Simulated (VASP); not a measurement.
A run of VASP 6.6.1 is set up as follows.

Contents of INCAR:

```
SYSTEM = CoSi2
ALGO = Normal
DIPOL = 0.5 0.5 0.500
EDIFF = 1E-7
ENCUT = 520
GGA = PS
IDIPOL = 3
ISIF = 2
ISMEAR = 1
LASPH = .TRUE.
LCHARG = .TRUE.
LDIPOL = .TRUE.
LELF = .TRUE.
LREAL = .FALSE.
LVACPOTAV = .TRUE.
LVHAR = .TRUE.
LWAVE = .FALSE.
NELM = 150
PREC = Accurate
SIGMA = 0.1
```

KPOINTS

```
k-points
0
G
  10 10 1
  0 0 0
```

File POSCAR:

```
CoSi2                                   
1.0
    3.8436203400      0.0000000000      0.0000000000
   -1.9218101200      3.3286729000      0.0000000000
    0.0000000000      0.0000000000     30.3791969200
  Si              Co            
     4     2
Direct
     0.6666669999999968    0.3333330000000032    0.4298350940262395
     0.0000000000000000    0.0000000000000000    0.4749377914473630
     0.3333340000000007    0.6666659999999993    0.5250622085526372
     0.6666669999999968    0.3333330000000032    0.5701649059737605
     0.3333340000000007    0.6666659999999993    0.4502488539839256
     0.0000000000000000    1.0000000000000000    0.5497511460160744
```

Potentials or basis: VASP PAW PBE potentials, release 64 (Si, Co).

The run is started by

```bash
$ cat potpaw_PBE.64/Si/POTCAR potpaw_PBE.64/Co/POTCAR > POTCAR
$ mpirun -np 1 vasp_std > vasp.out
```

Q: What does it give for the work function of the upper face?

A: 5.18 eV.

Q: What does it give for the work function of the lower face?

A: 5.18 eV.

Q: Predict the largest force.

A: 0.017 eV/Å.

Q: What does it give for the band gap on the k mesh?

A: None (metal or under the smearing width).

Forces on the atoms (eV/Å):
```
Si   0.000  0.000  0.010
Si   0.000  0.000 -0.017
Si   0.000  0.000  0.017
Si   0.000  0.000 -0.010
Co   0.000  0.000 -0.017
Co   0.000  0.000  0.017
```

Caveat: the PAW data sets were made with another functional, which shifts forces and pressure a little. Spin polarisation is off, so any magnetic state and its effect on volume and gap are missing.

The VASP run behind this needed 4 min of wall time on one MPI rank of Intel Xeon Platinum 8488C (Sapphire Rapids). The host was shared with other jobs.
